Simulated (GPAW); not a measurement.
Runs of GPAW 26.7.0 on TiTe. It takes space group F-43m (No. 216, cubic). The conventional cell has a = 6.621 Å, b = 6.621 Å, c = 6.621 Å, α = 90.00°, β = 90.00°, γ = 90.00°. Ti (site symmetry -43m) is surrounded by 4 Te at 2.87 Å. Te (site symmetry -43m) has 4 Ti at 2.87 Å as nearest neighbours. The cell comes from a database or a generator and needn't be the stable form of this composition.

```tsv
level	potentials or basis	spin	U	fixed moment (μB)	gap on the mesh (eV)	pressure (GPa)	moment (μB)
PBE	GPAW PAW data sets (gpaw-data 1.2.1), pw	collinear, zero start	-	0.0	-	(a)	0.00
PBE+U	GPAW PAW data sets (gpaw-data 1.2.1), pw	collinear, random start	Ti d U = 6 eV	-	2.88	3.0	2.00
PBE+U	GPAW PAW data sets (gpaw-data 1.2.1), pw	collinear, ferromagnetic start	Ti d U = 6 eV	-	2.88	3.0	2.00
LDA+U	the program's PAW data sets (release 1.2.1) made for this functional, pw	collinear, ferromagnetic start	Ti d U = 7 eV	-	2.76	0.5	2.00
```

Alike in all rows: task single point; cell as given; k mesh 5 × 5 × 5; cutoff (eV) 600; smearing gaussian 0.05 eV.

Question: Estimate the missing entries.

Answer: (a) -6.6.

Caveats: spin-orbit coupling is left out, which moves the levels of the heavy elements (some runs); an odd mesh through Γ misses points on the zone boundary, where band edges often lie (some runs); the U is typed as a test and isn't derived for this compound (some runs); the total moment is fixed, so each spin has its own Fermi level (some runs).

A k mesh can miss the band edges, and the runs leave out spin-orbit coupling on Te.

Wall time of the runs with 2 atoms in the input: PBE single point, 17 s; LDA+U single point, 19 s; PBE+U single point (2 runs), 21 s each. They ran on one thread of Arm Neoverse V2. The times give a sense of scale, and aren't a controlled comparison. The hosts were shared with other jobs, which can slow a run.
